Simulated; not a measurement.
# Cu₃Ni: rattling a relaxed structure

The cell was found from a structure generator's guess, not taken from experiment.

Computed with DFT PBE, scalar-relativistic, plane waves, PAW. Cutoff 420 eV; k points 18×14×10 on the computed 4-atom cell (Γ-centred); Gaussian smearing, width 0.10 eV; no spin polarisation.

The cell below (4 atoms, space group Pmmm (No. 47)) is relaxed within its symmetry.

```yaml
crystal:
  lattice:
    - [2.55222, 0.00000, 0.00000]
    - [0.00000, 3.56639, 0.00000]
    - [0.00000, 0.00000, 5.10706]
  atoms:
    - { symbol: Cu, position: [0.50000, 0.50000, 0.24618] }
    - { symbol: Cu, position: [0.00000, 0.00000, 0.50000] }
    - { symbol: Cu, position: [0.50000, 0.50000, 0.75382] }
    - { symbol: Ni, position: [0.00000, 0.00000, 0.00000] }
```

For the test a repeat of it with 8 atoms (edges 2.55, 3.57, 10.21 Å) was strained at random (σ = 1.5 % a component), the atoms were moved at random (σ = 0.05 Å), and all was relaxed again on a coarse 8×6×2 mesh (in the run’s order of axes) with 0.20 eV smearing, with no symmetry imposed.

Trial moments died out on the coarse mesh, so the last step has no spin; another magnetic start might hold.

Question: Does it come back?

Answer: It returns, within 1 meV/atom of the unmoved cell on that mesh and with the same symmetry when read at 0.1 Å. So it is stable against the distortions that fit this cell and that this random move excites. Modes that don't fit the cell aren't tested.

Wall times with 4 to 8 atoms in the input, where recorded: PBE single point (2 runs), 7 to 12 s each; PBE cell relaxation (2 runs), 91 s to 2.2 min each. They ran on one thread of AMD EPYC 9R45 (Zen 5). Launch command: `dft run input.yaml --threads 1 --pin off --max-ram 2560MiB --backend cpu --events-out ev --progress --plain --runs-dir out`. Each time covers all that its run computed. The hosts were shared, so the times are rough. The program was a development build.
